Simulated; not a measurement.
An input (plane waves, PAW) for GdN (CsCl-type structure) that has something wrong with it:

```yaml
crystal:
  lattice:
    - [3.0188911066, 0.0, 0.0]
    - [0.0, 3.0188911066, 0.0]
    - [0.0, 0.0, 3.0188911066]
  atoms:
    - { symbol: gd, position: [0.0, 0.0, 0.0], spin: 7.0 }
    - { symbol: "N", position: [0.5, 0.5, 0.5] }
basis:
  ecutwfc: 500
  ecutrho_ratio: 4
kpoints:
  mp_grid: { grid: [12, 12, 12] }
hamiltonian:
  xc: r2scan
scf:
  occupations: { method: gaussian, width: 0.05 }
  max_iter: 100
output:
  forces: true
  stress: true
magnetization:
  spin_polarized: true
```

Launched as:
```sh
dft run input.yaml --threads 2 --pin off --max-ram 2662MiB --backend cpu --events-out ev --progress --plain --runs-dir out
```

Q: What is wrong with it?

A: An unknown element. Against the sound input: crystal.atoms[0].symbol: "Gd" → "gd" (the cap on iterations is only a precaution).

What the program printed:

```
Error: YAML parse error: error: line 7 column 17: `gd` is not an element symbol (H … Og, case-exact)
```

The input was refused before any iteration. It ran for 0.02 s on 2 threads of Arm Neoverse V2 (shared host), peak memory 0.02 GiB. The run before the change (r²SCAN, 500 eV, 12×12×12 mesh) gave:

| run | P (GPa) | gap on the mesh (eV) | cell moment (μB) | largest force component (eV/Å) |
| --- | --- | --- | --- | --- |
| sound | 0.1 | metal | 7.00 | 0.000 |

The two runs also differ in their start: the sound one had the moments 7.65, 0.00 μB typed, and went on from the state of an earlier run.

The start was a prototype's sites filled with these elements. The Crystallography Open Database lists the compound in space group Fm-3m (rock salt), so this is a trial structure.

Of that run: Without a U the 4f levels of Gd lie too near the Fermi level, so their share of the states there, and what hangs on it, is overstated. The run wasn't fully tested for a lower electronic state. The moments were started parallel, and the real magnetic order may be another.
